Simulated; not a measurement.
# GdGa2 (AlB2 type): zero-pressure volume and bulk modulus with r²SCAN + rVV10

The task here is to estimate one member of a computed series from the others.

Computed with an electronic-structure code (DFT r²SCAN + rVV10 with U = 4 eV on Gd 4f, scalar-relativistic, plane waves, PAW, unless a step's input says otherwise).

3 further runs of the same task are left out: 1 that didn't finish, 2 set aside as unsound or not needed.

### The system as given

It takes space group P6/mmm (No. 191, hexagonal). The conventional cell has a = 4.218 Å, b = 4.218 Å, c = 4.146 Å, α = 90.00°, β = 90.00°, γ = 120.00°. Around Gd (site symmetry 6/mmm) lie 12 Ga at 3.20 Å. Ga (site symmetry -6m2) has 3 Ga at 2.44 Å as nearest neighbours.

As a file:

```
Gd Ga
1.0
     4.21841    0.00000    0.00000
    -2.10920    3.65325    0.00000
     0.00000    0.00000    4.14601
Gd Ga
1 2
Direct
  0.00000 0.00000 0.00000
  0.33333 0.66667 0.50000
  0.66667 0.33333 0.50000
```

An earlier run on this cell at PBE+U (U_eff = 6 eV on Gd 4f) gave 1.34 GPa at 21.298 Å³/atom (8×8×6 mesh), no gap, moments in the atoms' spheres Gd 7.15 μB.

Set-up of the first run:

The input, input.yaml:

```yaml
crystal:
  lattice:
    - [4.2184076714, 0.0, 0.0]
    - [-2.1092038357, 3.6532482069, 0.0]
    - [0.0, 0.0, 4.1460096669]
  atoms:
    - { symbol: Gd, position: [0.0, 0.0, 0.0], spin: 7.86 }
    - { symbol: Ga, position: [0.3333333333, 0.6666666667, 0.5] }
    - { symbol: Ga, position: [0.6666666667, 0.3333333333, 0.5] }
basis:
  ecutwfc: 500
  ecutrho_ratio: 4
kpoints:
  mp_grid: { grid: [8, 8, 6] }
hamiltonian:
  xc: r2scan
  dispersion: rvv10
  hubbard: { sites: [{ species: Gd, l: f, u_eff: 4.0 }] }
scf:
  occupations: { method: gaussian, width: 0.05 }
  lower_state_search: "off"
output:
  forces: true
  stress: true
  eigenvalues: true
  populations: true
magnetization:
  spin_polarized: true
relax:
  f_tol: 0.02
  max_steps: 40
  cell: { stress_tol: 0.2, fix: [volume] }
checkpoint:
  read: start.run
  write: ck
  compress: false
  write_wavefunctions: false
  write_every: 100000
```

start.run holds the state of a PBE+U run on this cell.

On the command line:

```bash
$ dft run input.yaml --threads 4 --pin off --max-ram 6144MiB --backend cpu --events-out ev --progress --plain --runs-dir out
```

Steps of the session up to this table: At the given cell; Stepping to 21.171 Å³/atom; Stepping to 21.054 Å³/atom; Volume × 0.98 of the new zero; Volume × 1.02 of the new zero; Volume × 0.96 of the new zero; Volume × 1.04 of the new zero.

One of the session's tables, all rows but one given; the rest of the session is left out.

It belongs to the step «Energy and pressure against volume». 

| volume (Å³/atom) | energy (meV/atom) | pressure (GPa) |
| --- | --- | --- |
| 20.212 | 9.19 | 3.60 |
| 20.633 | 2.23 | 1.71 |
| 21.054 | 0.00 | 0.03 |
| 21.475 | ? | ? |
| 21.896 | 7.92 | -2.91 |

Estimate the missing values for volume (Å³/atom) = 21.475.

Worked estimate for «energy (meV/atom)». A straight line through the neighbours (21.054, 0.00) and (21.896, 7.92) gives 0.00 + (7.92 − 0.00) × (21.475 − 21.054) / (21.896 − 21.054) = 3.96; a parabola fitted to 3 rows on both sides gives 1.90.

The run gave: energy (meV/atom): 2.02; pressure (GPa): -1.52. In «energy (meV/atom)» the line misses by +1.94 and the parabola by -0.12.

Caveats from the session: Warnings in the runs' records: filled band counts differ across k points.

Timing: 8 of the runs behind this (inputs of 3 atoms) took 14 to 32 s of wall time each (median 30 s), on 4 threads of Arm Neoverse V1. Of these: PBE+U fixed-volume relaxation, 14 s. The hosts were shared with other jobs. The program was a development build.
